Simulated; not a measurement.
Free-standing sheet of SnS (a trial structure of the antiPbO type), relaxed with PBE+D3(BJ):

```
Sn S
1.0
     5.31388    0.00000    0.00000
     0.00000    5.31388    0.00000
     0.00000    0.00000   30.00000
Sn S
2 2
Direct
  0.00000 0.00000 0.50000
  0.50000 0.50000 0.50000
  0.00000 0.50000 0.52725
  0.50000 0.00000 0.47275
```

These are results of DFT PBE+D3(BJ), scalar-relativistic, plane waves, PAW, not measurements. Settings: cutoff 420 eV, Γ-centred mesh 8×8×1 on the computed 4-atom cell, Gaussian smearing of 0.10 eV; no spin polarisation. The sheet is isolated along c (Coulomb cut-off).

```
Band gap on the sampled k points : none (metal)
Work function                    : 3.85 eV
```

(1) What does PBE+D3(BJ) with spin-orbit coupling give at the same atoms (8×8×1 mesh, 420 eV)?

Results:

(1) Band gap on the sampled k points none (metal or semimetal); work function 3.89 eV.

Cost: of two timed runs behind this (inputs of 4 atoms), the shorter needed 2.7 min of wall time and the longer 24 min, on one thread of Intel Xeon at 2.5 GHz (Skylake/Cascade Lake), where recorded. Some hosts were shared with other jobs. The program was a development build.
